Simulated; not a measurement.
# Relaxing HfRu3

All numbers below come from DFT PBE, scalar-relativistic, plane waves, PAW. Cutoff 420 eV, Γ-centred k mesh, Gaussian smearing, no spin polarisation in the final step.

HfRu3 was placed on the A15 structure type (Pm-3n, No. 223), with Hf in place of Si, Ru in place of Cr, at a guessed volume.

```
CELL_PARAMETERS angstrom
5.01542 0.00000 0.00000
0.00000 5.01542 0.00000
0.00000 0.00000 5.01542
ATOMIC_POSITIONS crystal
Hf 0.00000 0.00000 0.00000
Hf 0.50000 0.50000 0.50000
Ru 0.00000 0.50000 0.25000
Ru 0.00000 0.50000 0.75000
Ru 0.25000 0.00000 0.50000
Ru 0.75000 0.00000 0.50000
Ru 0.50000 0.75000 0.00000
Ru 0.50000 0.25000 0.00000
```

Cell and atoms relax at zero pressure; the relaxation can't lower the symmetry of the start.

Energies over the elements count from the elements' standard structures at the same level, with no empirical corrections.

Q: Which crystal results?

A: It keeps Pm-3n (No. 223). The result has the A15 structure. Conventional cell: a = 5.028 Å. Around Hf lie 12 Ru at 2.81 Å; around Ru lie 2 Ru at 2.51 Å, 4 Hf at 2.81 Å and 8 Ru at 3.08 Å.

```cif
data_structure
_symmetry_space_group_name_H-M 'Pm-3n'
_symmetry_Int_Tables_number 223
_cell_length_a 5.0281
_cell_length_b 5.0281
_cell_length_c 5.0281
_cell_angle_alpha 90.000
_cell_angle_beta 90.000
_cell_angle_gamma 90.000
_cell_volume 127.12
loop_
_atom_site_label
_atom_site_type_symbol
_atom_site_symmetry_multiplicity
_atom_site_Wyckoff_symbol
_atom_site_fract_x
_atom_site_fract_y
_atom_site_fract_z
_atom_site_occupancy
Hf1 Hf 2 a 0.00000 0.00000 0.00000 1
Ru1 Ru 6 c 0.00000 0.50000 0.25000 1
```

Q: What are its volume, energy, density and gap?

A: The volume per atom is 15.89 Å³. The density is 12.59 g/cm³, the energy over the elements is 0.10 eV/atom and the gap on the 8×8×8 mesh is 0 eV (a metal).

The final run used a 8×8×8 mesh on its 8-atom cell and 0.10 eV smearing. The k mesh leaves about 4 meV/atom of noise in metals. Spin–orbit coupling is left out. A structure relaxed within its symmetry needn't be a true minimum. The steps took of the order of 110 core-seconds in all.

Cost: 2 runs of about 1.8 core-minutes in all, on Intel Xeon Platinum 8375C (Ice Lake) (shared hosts).